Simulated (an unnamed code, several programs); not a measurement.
BiB2As, ordered on the zincblende lattice (R3m) with 4 atoms a cell, relaxed with r2SCAN in the unnamed code (plane waves, PAW): the symmetry is R3m (No. 160, trigonal); a = 3.636 Å, c = 17.888 Å in the conventional setting, 17.06 Å³ an atom. As is surrounded by 4 B at 2.04–2.20 Å; Bi is surrounded by 4 B at 2.28–2.39 Å; B is surrounded by 3 As at 2.20 Å and 1 Bi at 2.39 Å; B is surrounded by 1 As at 2.04 Å and 3 Bi at 2.28 Å. The cell was then scaled with its shape and fractional coordinates held, which makes it stiffer than a relaxed compression. Spin-unpolarised throughout. Whether this structure exists isn't addressed.

```csv
V (Å³/atom),E (meV/atom)
16.039,22.12
16.551,5.15
17.063,0.00
18.086,18.39
```

Task: Pass a cubic E = c₀ + c₁u + c₂u² + c₃u³, with u = V − 16.935 Å³, through these points.

Result: c₀ = 0.27, c₁ = -4.664, c₂ = 20.136, c₃ = -2.0913 (meV and Å³).

Task: Where is the minimum, and what bulk modulus follows?

Result: dE/du = 0 at u = +0.118, so V₀ = 17.05 Å³. B = V₀ d²E/dV² = 17.05 × (2c₂ + 6c₃u) = 17.05 × 38.791 = 662 meV/Å³, and 1 meV/Å³ is 0.16022 GPa: 106 GPa. A third-order Birch-Murnaghan fit to all five points gives 17.05 Å³ and 105 GPa.

Task: Predict the energy and the pressure at the withheld volume, 17.575 Å³.

Result: With u = +0.640: E ≈ 4.98 meV and P = −dE/dV ≈ -2.97 GPa. The run gives 4.92 meV and, from its stress, -2.95 GPa.

Run times: 4 of the runs behind this (r2SCAN single point; inputs of 4 atoms) needed 5.6 to 6 s of wall time each, on 2 threads of Arm Neoverse V2. Launch command: `dft run input.yaml --threads 2 --pin off --max-ram 2764MiB --backend cpu --events-out ev --progress --plain --runs-dir out`. The hosts were shared, so the times are rough. The unnamed code was a development build.
